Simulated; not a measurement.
# LuHg (CsCl type): zero-pressure volume and bulk modulus with RPBE

One table from this session's results is given with a row withheld; the runs are named, their logs left out.

Program: an electronic-structure code. Level of theory: DFT RPBE, scalar-relativistic, plane waves, PAW. These are calculated values, not measurements.

### Starting point

The structure is cubic, space group Pm-3m (No. 221). Conventional cell: a = 3.607 Å, b = 3.607 Å, c = 3.607 Å, α = 90.00°, β = 90.00°, γ = 90.00°. Lu (site symmetry m-3m) has 8 Hg at 3.12 Å as nearest neighbours. Hg (site symmetry m-3m) is surrounded by 8 Lu at 3.12 Å.

Structure file:

```cif
data_structure
_symmetry_space_group_name_H-M 'Pm-3m'
_symmetry_Int_Tables_number 221
_cell_length_a 3.6070
_cell_length_b 3.6070
_cell_length_c 3.6070
_cell_angle_alpha 90.000
_cell_angle_beta 90.000
_cell_angle_gamma 90.000
_cell_volume 46.93
loop_
_atom_site_label
_atom_site_type_symbol
_atom_site_symmetry_multiplicity
_atom_site_Wyckoff_symbol
_atom_site_fract_x
_atom_site_fract_y
_atom_site_fract_z
_atom_site_occupancy
Lu1 Lu 1 a 0.00000 0.00000 0.00000 1
Hg1 Hg 1 b 0.50000 0.50000 0.50000 1
```

At PBE, an earlier run found 2.94 GPa for this cell of 23.464 Å³/atom (8×8×8 mesh), a metal on this mesh.

The first run:

input.yaml

```yaml
crystal:
  lattice:
    - [3.6069977059, 0.0, 0.0]
    - [0.0, 3.6069977059, 0.0]
    - [0.0, 0.0, 3.6069977059]
  atoms:
    - { symbol: Lu, position: [0.0, 0.0, 0.0] }
    - { symbol: Hg, position: [0.5, 0.5, 0.5] }
basis:
  ecutwfc: 420
  ecutrho_ratio: 4
kpoints:
  mp_grid: { grid: [8, 8, 8] }
hamiltonian:
  xc: rpbe
scf:
  occupations: { method: gaussian, width: 0.05 }
output:
  forces: true
  stress: true
  eigenvalues: true
```

Started as:

```
$ dft run input.yaml --threads 4 --pin off --max-ram 6144MiB --backend cpu --events-out ev --progress --plain --runs-dir out
```

Steps of the session up to this table: At the given cell; Stepping to 24.331 Å³/atom; Stepping to 25.249 Å³/atom; Volume × 0.98 of the new zero; Volume × 1.02 of the new zero; Volume × 0.96 of the new zero; Volume × 1.04 of the new zero.

One of the session's tables, all rows but one given; the rest of the session is left out.

```
volume (Å³/atom)  energy (meV/atom)  pressure (GPa)
          24.239               8.69            2.86
          24.744               2.13            1.36
          25.249               0.00            0.02
          25.754                  ?               ?
          26.259               7.31           -2.26
```

Estimate the missing values for volume (Å³/atom) = 25.754.

Worked estimate for «energy (meV/atom)». A straight line through the neighbours (25.249, 0.00) and (26.259, 7.31) gives 0.00 + (7.31 − 0.00) × (25.754 − 25.249) / (26.259 − 25.249) = 3.66; a parabola fitted to 3 rows on both sides gives 1.73.

The run gave: energy (meV/atom): 1.87; pressure (GPa): -1.18. In «energy (meV/atom)» the line misses by +1.79 and the parabola by -0.14.

volume (Å³/atom), energy (meV/atom) and a bar:
```
    24.24        8.7 ##############################
    24.74        2.1 #######
    25.25        0.0 
    25.75        1.9 ######
    26.26        7.3 #########################
```

Limits of these values: Spin–orbit coupling is left out, though the cell holds Hg; in elements this heavy it can shift levels and gaps by tenths of an eV.

Wall time of the runs with 2 atoms in the input, where recorded: RPBE single point (7 runs), 0.91 to 1 s each; PBE single point, 1.3 s. They ran on 4 threads of Arm Neoverse V2. Each time covers all that its run computed. The hosts were shared, and the program was a development build.
